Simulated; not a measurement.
**Coordination and ²⁰⁹Bi quadrupole coupling in Bi4Se3 at a changed volume**

Cell: a structure deposited in the COD, relaxed with PBE at fixed cell and then changed (volume scaled by 1.02, ions relaxed).

Space group R-3m:H (No. 166); a = 4.2983, c = 40.2649 Å, γ = 120.00°.

| site | Wyckoff | site symmetry | x | y | z |
| --- | --- | --- | --- | --- | --- |
| Bi1 | 6c | 3m | 0.0000 | 0.0000 | 0.1449 |
| Bi3 | 6c | 3m | 0.0000 | 0.0000 | 0.2876 |
| Se5 | 6c | 3m | 0.0000 | 0.0000 | 0.4169 |
| Se7 | 3a | -3m | 0.0000 | 0.0000 | 0.0000 |

One atom of each set is listed; the run and its k-mesh use a cell of 7 atoms with edges of 13.65, 13.65, 13.65 Å.

Method: Kohn–Sham DFT, PBE, plane waves and PAW, scalar-relativistic, 420 eV cutoff, Γ-centred 13×13×13 k-points, Fermi–Dirac smearing 0.05 eV.

Q(²⁰⁹Bi) = -516.0 mb.

**Question.** Rank these Bi sites by |C_Q|, smallest first.
A. Bi1: 3 Bi at 3.04 Å, 3 Se at 3.50 Å
B. Bi3: 6 Se at 2.91–3.09 Å

**Answer.** B (64.4 MHz, η = 0.00), A (85.5 MHz, η = 0.00).

An axis of threefold or higher order runs through Bi3 and Bi1, so V_zz lies along it and η is zero.

With no gap above 0.1 eV, as in a metal, the gradients can converge slowly in k. Spin–orbit coupling is left out, which by the program's warning shifts gradients at and beside heavy atoms such as Bi by some per cent, and by up to a factor of two. Newer work puts Q(²⁰⁹Bi) near −420 mb, which would lower these couplings by about a fifth.

Timing: the run behind this (7 atoms in its input) took 4.5 min of wall time on one thread of Intel Xeon 6975P-C (Granite Rapids), with a peak memory of 2.6 GiB. Launch command: `dft run input.yaml --threads 1 --pin off --max-ram 3072MiB --backend cpu --events-out ev --progress --plain --runs-dir out`. The host was shared, and the program was a development build.
